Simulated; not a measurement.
An input for a plane-wave PAW code:

```yaml
crystal:
  lattice:
    - [-3.0905813913, 3.0905813913, 3.0905813913]
    - [3.0905813913, -3.0905813913, 3.0905813913]
    - [3.0905813913, 3.0905813913, -3.0905813913]
  atoms:
    - { symbol: Cs, position: [0.0, 0.0, 0.0] }
basis:
  ecutwfc: 420
  ecutrho_ratio: 4
kpoints:
  mp_grid: { grid: [6, 6, 6] }
hamiltonian:
  xc: pbe
scf:
  occupations: { method: gaussian, width: 0.05 }
output:
  forces: true
  stress: true
  eigenvalues: true
```

What the program printed, in part:

```
Pseudopotentials: kind: paw
Pseudopotential: Cs, paw, valence charge 9, recommended cutoff 420 eV (normal), Cs.paw
Crystal: 1 atoms, lattice volume = 118.081 Å³
Basis set: ecut = 420 eV, 2315 PW (Γ), exchange–correlation on 72×72×72 points (8 copies of the dense FFT grid, shifted against one another)
Bands: 9, of which v1, the nominal top of the filled ones, is band 5 counted from 1 (4 counted from 0)
Symmetry: 48 space group operations
Space group: Im-3m (ITA 229), of the structure as read, at distance tolerance 4.9e-5 Å
k-points: 16 of 216
Initial density: superposition of atomic densities (neutral atoms: chi_scale 0, normalization atom), corrected by the library's trained network
Initial wavefunctions: pseudopotential atomic-orbital guess
Functional: x = pbe(κ = 0.804, μ = 0.21951), c = pbe(β = 0.06672)
```

SCF trace (energy estimate counted from the last row):
| iteration | ΔE (eV) | density residual (eV) |
| --- | --- | --- |
| 1 | 3.7e-04 | 5.61e-5 |
| 2 | 3.5e-05 | 2.32e-5 |
| 3 | -4.0e-06 | 7.93e-6 |
| 4 | 0.000 | 7.52e-7 |
| 5 | 0.000 | 3.66e-8 |
| 6 | 0.000 | 9.06e-11 |

```
SCF 1 converged in 6 iterations: F = -5670.750430 eV  dr2 = 9.06e-11
SCF converged after 6 iterations
Free energy (F): -5670.750430 eV
E sigma→0 (E₀):  -5670.747096 eV
Entropy (-TS):   -0.006667 eV (-6.667 meV/atom)
Fermi energy:    2.134114 eV
--- Per-component energies (eV) ---
  E_band       = -93.247698
  E_kinetic    = 140.709910
  E_local      = -398.563456  (includes V_loc(G=0)·N_el)
  E_nonlocal   = 30.208501
  E_hartree    = 139.850403
  E_xc         = -172.836701
  E_vxc        = -124.487480  (∫ρ·V_xc dr)
  E_paw        = -5066.754902  (= ΣΔE_a)
  E_vpaw       = -20.815842  (= ΣTr[D̂ρ^β])
  E_aug_tail   = -0.000001  (compensation charges beyond the density's cutoff)
  E_ewald      = -343.357515
  E_smearing   = -0.006667  (= −TS)
--- Forces (eV/Å), atoms counted from 1 ---
  atom   1  Cs     0.00000000     0.00000000     0.00000000
--- Stress (GPa, compression-positive) ---
       -0.005903       0.000000       0.000000
        0.000000      -0.005903       0.000000
        0.000000       0.000000      -0.005903
  P = ⅓ Tr σ = -0.0059 GPa (-0.059 kbar)
--- Band table (eV; the first three rows and the last of 16) ---
  k-point 0: bands = ["-21.7507", "-8.4998", "-8.4998", "-8.4998", "0.4662", "4.5926", "4.5926", "4.5926", "5.4329"]
  k-point 1: bands = ["-21.7492", "-8.5320", "-8.5103", "-8.4998", "0.7591", "4.2400", "4.3130", "4.8854", "5.2092"]
  k-point 2: bands = ["-21.7463", "-8.5946", "-8.5313", "-8.4998", "1.5175", "3.4554", "3.9177", "5.3582", "5.5239"]
  k-point 15: bands = ["-21.7401", "-8.5895", "-8.5895", "-8.5895", "2.7880", "2.7880", "5.0448", "5.0448", "5.0448"]
```

In short (PBE): pressure 0.0 GPa, gap on the mesh zero (metallic).

Scalar-relativistic only: spin–orbit splittings of the heavy atoms' levels are missing. The k-mesh is coarse, so small energy differences aren't converged.

Time and hardware: of two timed runs behind this, the shorter needed 0.48 s of wall time and the longer 13 s, on 2 threads (processor not recorded). For example: PBE single point, 0.48 s. The program was a development build.
